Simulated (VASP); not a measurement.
# ZnSnN2 (Pmc2_1) in VASP: band structure with PBE

Aim: the band structure of ZnSnN2 with PBE.

All numbers are computed with VASP 6.6.1; they aren't measurements. Logs are shortened: lines on timing, memory, paths and dates and some standing lists are left out, and cuts for length are marked.

## (1) The crystal as given

It takes space group Pmc2_1 (No. 26, orthorhombic). Conventional cell: a = 3.409 Å, b = 5.892 Å, c = 5.541 Å, α = 90.00°, β = 90.00°, γ = 90.00°. Around Zn (site symmetry m) lie 4 N at 2.06 to 2.08 Å. Sn (site symmetry m) is surrounded by 4 N at 2.09 to 2.10 Å. N (site symmetry m) has 2 Zn at 2.06 to 2.08 Å and 2 Sn at 2.09 Å as nearest neighbours. N (site symmetry m) is surrounded by 2 Zn at 2.07 Å and 2 Sn at 2.10 Å.

The cell was built by a generator and needn't be a form met in nature.

## (2) Band structure, PBE, spin-orbit coupling, no magnetisation

Input file INCAR:

```
PREC = Accurate ; ENCUT = 520
EDIFF = 1E-6 ; ISMEAR = 0
SIGMA = 0.1 ; LREAL = F
LASPH = T ; NELM = 100
ALGO = Normal ; ISIF = 2
LWAVE = F ; LCHARG = F
MAGMOM = 0 0 0 0 0 0 0 0 0 0 0 0 0 0 0 0 0 0 0 0 0 0 0 0 ; LORBIT = 11
LSORBIT = T ; GGA_COMPAT = F
GGA = PE ; NBANDS = 90
KPAR = 8
```

Input file KPOINTS:

```
regular mesh
0
Gamma
  7 4 4
```

Input file POSCAR:

```
ZnSnN2
1.0
    3.4090800000      0.0000000000      0.0000000000
    0.0000000000      5.8915800000      0.0000000000
    0.0000000000      0.0000000000      5.5414200000
Zn Sn N
2 2 4
Direct
    0.0000000000      0.1679380000      0.4986160000
    0.0000000000      0.8320620000      0.9986160000
    0.5000000000      0.3286100000      0.9999220000
    0.5000000000      0.6713900000      0.4999220000
    0.0000000000      0.1611040000      0.8732090000
    0.5000000000      0.3337580000      0.3784300000
    0.5000000000      0.6662420000      0.8784300000
    0.0000000000      0.8388960000      0.3732090000
```

Input file KPOINTS_OPT:

```
path GXSYGZURTZ,YT,UX,SR
20
line-mode
reciprocal
 0.0000000000  0.0000000000  0.0000000000  G
-0.5000000000  0.0000000000  0.0000000000  X

-0.5000000000  0.0000000000  0.0000000000  X
-0.5000000000  0.0000000000 -0.5000000000  S

-0.5000000000  0.0000000000 -0.5000000000  S
 0.0000000000  0.0000000000 -0.5000000000  Y

 0.0000000000  0.0000000000 -0.5000000000  Y
 0.0000000000  0.0000000000  0.0000000000  G

 0.0000000000  0.0000000000  0.0000000000  G
 0.0000000000 -0.5000000000  0.0000000000  Z

 0.0000000000 -0.5000000000  0.0000000000  Z
-0.5000000000 -0.5000000000  0.0000000000  U

-0.5000000000 -0.5000000000  0.0000000000  U
-0.5000000000 -0.5000000000 -0.5000000000  R

-0.5000000000 -0.5000000000 -0.5000000000  R
 0.0000000000 -0.5000000000 -0.5000000000  T

 0.0000000000 -0.5000000000 -0.5000000000  T
 0.0000000000 -0.5000000000  0.0000000000  Z

 0.0000000000  0.0000000000 -0.5000000000  Y
 0.0000000000 -0.5000000000 -0.5000000000  T

-0.5000000000 -0.5000000000  0.0000000000  U
-0.5000000000  0.0000000000  0.0000000000  X

-0.5000000000  0.0000000000 -0.5000000000  S
-0.5000000000 -0.5000000000 -0.5000000000  R
```

Potentials or basis: VASP PAW PBE potentials, release 64 (Zn, Sn_d, N).

Started as:

```bash
$ cat potpaw_PBE.64/Zn/POTCAR potpaw_PBE.64/Sn_d/POTCAR potpaw_PBE.64/N/POTCAR > POTCAR
$ mpirun -np 8 vasp_ncl > vasp.out
```

OUTCAR:

```text
PREC = Accurate
   ENCUT = 520
   EDIFF = 1E-6
   ISMEAR = 0
   LREAL = F
   LASPH = T
   NELM = 100
   ISIF = 2
   LORBIT = 11
   LSORBIT = T
   GGA = PE

 ion  position               nearest neighbor table
   1  0.000  0.168  0.499-   8 2.06   6 2.07   6 2.07   5 2.08   3 3.38   3 3.38   4 3.39   4 3.39
                             3 3.39   3 3.39
   2  0.000  0.832  0.999-   5 2.06   7 2.07   7 2.07   8 2.08   4 3.38   4 3.38   3 3.39   3 3.39
                             4 3.39   4 3.39
   3  0.500  0.329  1.000-   5 2.09   5 2.09   6 2.10   7 2.10   1 3.38   1 3.38   2 3.39   2 3.39
                             1 3.39   1 3.39   4 3.43   4 3.43
   4  0.500  0.671  0.500-   8 2.09   8 2.09   7 2.10   6 2.10   2 3.38   2 3.38   1 3.39   1 3.39
                             2 3.39   2 3.39   3 3.43   3 3.43
   5  0.000  0.161  0.873-   2 2.06   1 2.08   3 2.09   3 2.09
   6  0.500  0.334  0.378-   1 2.07   1 2.07   3 2.10   4 2.10
   7  0.500  0.666  0.878-   2 2.07   2 2.07   4 2.10   3 2.10
   8  0.000  0.839  0.373-   1 2.06   2 2.08   4 2.09   4 2.09

  LATTYP: Found a simple orthorhombic cell.
 ALAT       =     3.4090800000
 B/A-ratio  =     1.6254884016
 C/A-ratio  =     1.7282023302

  Lattice vectors:

 A1 = (  -3.4090800000,   0.0000000000,   0.0000000000)
 A2 = (   0.0000000000,   0.0000000000,   5.5414200000)
 A3 = (   0.0000000000,   5.8915800000,   0.0000000000)

Analysis of symmetry for initial positions (statically):
=====================================================================
 Subroutine PRICEL returns:
 Original cell was already a primitive cell.

 Routine SETGRP: Setting up the symmetry group for a
 simple orthorhombic supercell.

 Subroutine GETGRP returns: Found  4 space group operations
 (whereof  2 operations were pure point group operations)
 out of a pool of  8 trial point group operations.

The static configuration has the point symmetry C_1h.
 The point group associated with its full space group is C_2v.

Analysis of symmetry for dynamics (positions and initial velocities):
=====================================================================
 Subroutine PRICEL returns:
 Original cell was already a primitive cell.

 Routine SETGRP: Setting up the symmetry group for a
 simple orthorhombic supercell.

 Subroutine GETGRP returns: Found  4 space group operations
 (whereof  2 operations were pure point group operations)
 out of a pool of  8 trial point group operations.

The dynamic configuration has the point symmetry C_1h.
 The point group associated with its full space group is C_2v.

Analysis of structural, dynamic, and magnetic symmetry:
=====================================================================
 Subroutine PRICEL returns:
 Original cell was already a primitive cell.

 Routine SETGRP: Setting up the symmetry group for a
 simple orthorhombic supercell.

 Subroutine GETGRP returns: Found  4 space group operations
 (whereof  2 operations were pure point group operations)
 out of a pool of  8 trial point group operations.

The overall configuration has the point symmetry C_1h.
 The point group associated with its full space group is C_2v.

 Subroutine INISYM returns: Found  4 space group operations
 (whereof  2 operations are pure point group operations),
 and found     1 'primitive' translations

----------------------------------------------------------------------------------------

                                     Primitive cell

  volume of cell :     111.2987

  direct lattice vectors                    reciprocal lattice vectors
     3.409080000  0.000000000  0.000000000     0.293334272  0.000000000  0.000000000
     0.000000000  5.891580000  0.000000000     0.000000000  0.169733756  0.000000000
     0.000000000  0.000000000  5.541420000     0.000000000  0.000000000  0.180459160

  length of vectors
     3.409080000  5.891580000  5.541420000     0.293334272  0.169733756  0.180459160

  position of ions in fractional coordinates (direct lattice)
     0.000000000  0.167938000  0.498616000
     0.000000000  0.832062000  0.998616000
     0.500000000  0.328610000  0.999922000
     0.500000000  0.671390000  0.499922000
     0.000000000  0.161104000  0.873209000
     0.500000000  0.333758000  0.378430000
     0.500000000  0.666242000  0.878430000
     0.000000000  0.838896000  0.373209000

  ion indices of the primitive-cell ions
   primitive index   ion index
                 1           1
[... 112 lines left out ...]
  volume of cell :      111.30
 maximum number of plane-waves:      6028
 NGX is ok and might be reduce to    28
   NGX = 13   NGY = 21   NGZ = 21

 number of electron      72.0000002 magnetization       0.0000000     -0.0000000     -0.0000000

 number of electron      72.0000002 magnetization      -0.0000000     -0.0000000     -0.0000000

 number of electron      72.0000002 magnetization      -0.0000000      0.0000000      0.0000000

 number of electron      72.0000002 magnetization       0.0000000      0.0000000      0.0000000

 Free energy of the ion-electron system (eV)
  ---------------------------------------------------
  ext. energy  EPLUGINS =         0.00000000
  ---------------------------------------------------
  free energy    TOTEN  =       -42.95343410 eV

  energy without entropy =      -42.95195430  energy(sigma->0) =      -42.95269420

 E-fermi :   5.1296     XC(G=0): -10.9072

 val. band max:        5.0877018821   @ k =   0.0000   0.0000   0.0000
 cond. band min:       5.1301849962   @ k =   0.0000   0.0000   0.0000
 fundamental gap:      0.0424831140
 Fermi energy:         5.1295776123

 k-point     1 :       0.0000    0.0000    0.0000
  band No.  band energies     occupation
      1     -16.4310      1.00000
      2     -16.4310      1.00000
      3     -16.3934      1.00000
      4     -16.3934      1.00000
      5     -16.3791      1.00000
      6     -16.3791      1.00000
[... 2077 lines left out ...]
     83      11.7795      0.00000
     84      11.7980      0.00000

 [... further k-points ...]

 [bands above 84 left out]

------------------------ aborting loop because EDIFF is reached ----------------------------------------

  FORCE on cell =-STRESS in cart. coord.  units (eV):
  Direction    XX          YY          ZZ          XY          YZ          ZX
  --------------------------------------------------------------------------------------
  -------------------------------------------------------------------------------------
  Total       -0.0383823     -0.0276606     -0.0343432      0.0000000      0.0000000      0.0000000
  in kB       -0.5525238     -0.3981824     -0.4943805      0.0000000      0.0000000      0.0000000
  external PRESSURE =      -0.4816956 kB  Pullay stress =       0.0000000 kB

 VOLUME and BASIS-vectors are now :
 -----------------------------------------------------------------------------
  energy-cutoff  :      520.00
  volume of cell :      111.30
      direct lattice vectors                 reciprocal lattice vectors
     3.409080000  0.000000000  0.000000000     0.293334272  0.000000000  0.000000000
     0.000000000  5.891580000  0.000000000     0.000000000  0.169733756  0.000000000
     0.000000000  0.000000000  5.541420000     0.000000000  0.000000000  0.180459160

 POSITION                                       TOTAL-FORCE (eV/Angst)
 -----------------------------------------------------------------------------------
      0.00000      0.98942      2.76304         0.000000     -0.002924     -0.001135
      0.00000      4.90216      5.53375         0.000000      0.002924     -0.001135
      1.70454      1.93603      5.54099         0.000000     -0.000252      0.001264
      1.70454      3.95555      2.77028         0.000000      0.000252      0.001264
      0.00000      0.94916      4.83882         0.000000     -0.002044     -0.000476
      1.70454      1.96636      2.09704         0.000000      0.001541      0.000347
      1.70454      3.92522      4.86775         0.000000     -0.001541      0.000347
      0.00000      4.94242      2.06811         0.000000      0.002044     -0.000476
 -----------------------------------------------------------------------------------
    total drift:                                0.000000      0.000000      0.000726

  FREE ENERGIE OF THE ION-ELECTRON SYSTEM (eV)
  ---------------------------------------------------
  free  energy   TOTEN  =       -42.9534340985 eV

  energy  without entropy=      -42.9519543006  energy(sigma->0) =      -42.95269420

 Spin-Orbit-Coupling matrix elements

 Ion:    1  E_soc:     -0.0081028
 l=   1
     0.0000000    -0.0003731    -0.0003692
    -0.0003731     0.0000000    -0.0003598
    -0.0003692    -0.0003598     0.0000000
 l=   2
     0.0000000    -0.0001957     0.0000000    -0.0001927    -0.0007937
    -0.0001957     0.0000000    -0.0005938    -0.0001905    -0.0001973
     0.0000000    -0.0005938     0.0000000    -0.0005897     0.0000000
    -0.0001927    -0.0001905    -0.0005897     0.0000000    -0.0001959
    -0.0007937    -0.0001973     0.0000000    -0.0001959     0.0000000
 l=   3
     0.0000000     0.0000000     0.0000000     0.0000000     0.0000000     0.0000000     0.0000000
     0.0000000     0.0000000     0.0000000     0.0000000     0.0000000     0.0000000     0.0000000
     0.0000000     0.0000000     0.0000000     0.0000000     0.0000000     0.0000000     0.0000000
     0.0000000     0.0000000     0.0000000     0.0000000     0.0000000     0.0000000     0.0000000
[... 129 lines left out ...]
 l=   2
     0.0000000     0.0000000     0.0000000     0.0000000     0.0000000
     0.0000000     0.0000000     0.0000000     0.0000000     0.0000000
     0.0000000     0.0000000     0.0000000     0.0000000     0.0000000
     0.0000000     0.0000000     0.0000000     0.0000000     0.0000000
     0.0000000     0.0000000     0.0000000     0.0000000     0.0000000
 l=   3
     0.0000000     0.0000000     0.0000000     0.0000000     0.0000000     0.0000000     0.0000000
     0.0000000     0.0000000     0.0000000     0.0000000     0.0000000     0.0000000     0.0000000
     0.0000000     0.0000000     0.0000000     0.0000000     0.0000000     0.0000000     0.0000000
     0.0000000     0.0000000     0.0000000     0.0000000     0.0000000     0.0000000     0.0000000
     0.0000000     0.0000000     0.0000000     0.0000000     0.0000000     0.0000000     0.0000000
     0.0000000     0.0000000     0.0000000     0.0000000     0.0000000     0.0000000     0.0000000
     0.0000000     0.0000000     0.0000000     0.0000000     0.0000000     0.0000000     0.0000000

 total charge

# of ion       s       p       d       tot
------------------------------------------
    1        0.495   0.499   9.839  10.833
    2        0.495   0.499   9.839  10.833
    3        1.029   1.194  10.216  12.439
    4        1.029   1.194  10.216  12.439
    5        1.246   2.416   0.000   3.662
    6        1.246   2.413   0.000   3.659
    7        1.246   2.413   0.000   3.659
    8        1.246   2.416   0.000   3.662
--------------------------------------------------
tot          8.032  13.045  40.110  61.187

 magnetization (x)

# of ion       s       p       d       tot
------------------------------------------
    1        0.000  -0.000   0.000   0.000
    2       -0.000   0.000  -0.000  -0.000
    3        0.000  -0.000  -0.000  -0.000
    4       -0.000   0.000   0.000   0.000
    5        0.000   0.000   0.000   0.000
    6       -0.000  -0.000   0.000  -0.000
    7        0.000   0.000   0.000   0.000
    8       -0.000  -0.000   0.000  -0.000
--------------------------------------------------
tot          0.000   0.000   0.000   0.000

 magnetization (y)

# of ion       s       p       d       tot
------------------------------------------
    1        0.000   0.000   0.000   0.000
    2        0.000   0.000   0.000   0.000
    3        0.000   0.000   0.000   0.000
    4        0.000   0.000   0.000   0.000
    5        0.000   0.000   0.000   0.000
    6        0.000   0.000   0.000   0.000
    7        0.000   0.000   0.000   0.000
    8        0.000   0.000   0.000   0.000
--------------------------------------------------
tot          0.000   0.000   0.000   0.000

 magnetization (z)

# of ion       s       p       d       tot
------------------------------------------
    1        0.000   0.000   0.000   0.000
    2        0.000   0.000   0.000   0.000
    3        0.000   0.000   0.000   0.000
    4        0.000   0.000   0.000   0.000
    5        0.000   0.000   0.000   0.000
    6        0.000   0.000   0.000   0.000
    7        0.000   0.000   0.000   0.000
    8        0.000   0.000   0.000   0.000
--------------------------------------------------
tot          0.000   0.000   0.000   0.000
```

It took 13 min on 8 MPI ranks of Intel Xeon Platinum 8488C (Sapphire Rapids), shared host; peak memory 1.3 GiB.

What came out:

* Free energy: -42.9534 eV
* Pressure: 0.0 GPa
* Largest force: 0.003 eV/Å
* Valence electrons inside the program's atomic spheres: Zn 10.83; Sn 12.44; N 3.66

Forces in eV/Å, atoms in the order of the input:
```
Zn   0.000 -0.003 -0.001
Zn   0.000  0.003 -0.001
Sn   0.000  0.000  0.001
Sn   0.000  0.000  0.001
N    0.000 -0.002  0.000
N    0.000  0.002  0.000
N    0.000 -0.002  0.000
N    0.000  0.002  0.000
```
